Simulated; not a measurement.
## Structure types of SbAs compared at 120 GPa

Structure types of SbAs are relaxed in primitive cells with their symmetry kept at 120 GPa, on PAW files; LAPW relaxes the small cells further and takes the PAW cell for the others (marked *). The enthalpy is E + pV at zero temperature, without zero-point motion. Only the types listed were tried, and differences under about 5 meV/atom are mesh noise. The real phase may be another.

Computed with an electronic-structure code; functional PBE, scalar-relativistic. Settings: Fermi–Dirac smearing of 0.05 eV, no spin polarisation. Methods: LAPW: all electrons, basis error target 0.5 meV/atom; PAW: frozen-core files, cutoff 420 eV.

k meshes: rocksalt 15×15×15, CsCl 15×15×15, zincblende 13×13×13, NiAs 11×11×7, anti NiAs 11×11×7.

Spin–orbit coupling is left out, which matters for the heavy atoms.

Problem. Which type is lowest in enthalpy, and by how much?

Solution. CsCl, 311 meV/atom below distorted anti NiAs. The whole table:

| start type | ends as | a, b, c (Å) | V (Å³/atom) | H − H(lowest), LAPW (meV/atom) | same, PAW |
| --- | --- | --- | --- | --- | --- |
| rocksalt | rocksalt, Fm-3m | 4.881, 4.881, 4.881 | 14.53 | 717.3 | 717.5 |
| CsCl | CsCl, Pm-3m | 3.002, 3.002, 3.002 | 13.53 | 0.0 | 0.0 |
| zincblende | zincblende, F-43m | 5.136, 5.136, 5.136 | 16.94 | 3954.3 | 3955.7 |
| NiAs* | distorted NiAs, P6_3/mmc | 2.790, 2.790, 8.138 | 13.71 | 326.1 | 326.1 |
| anti NiAs* | distorted anti NiAs, P6_3/mmc | 2.762, 2.762, 8.306 | 13.72 | 311.4 | 311.5 |

Problem. Split the lead of CsCl over distorted anti NiAs into energy and pV.

Solution. For distorted anti NiAs less CsCl: ΔE = +170.6 meV/atom, and p·ΔV = 120 GPa × +0.1880 Å³ × 6.242 meV/(GPa·Å³) = +140.8 meV/atom, together 311.4 meV/atom. CsCl wins on both counts.

Timing: 10 timed runs behind this (inputs of 2 to 4 atoms) took 17 s to 4.3 min of wall time each (median 87 s), on one thread of Arm Neoverse V1. Launch command: `dft run input.yaml --threads 1 --pin off --max-ram 3584MiB --backend cpu --events-out ev --progress --plain --runs-dir out`. The hosts were shared with other jobs. The program was a development build.
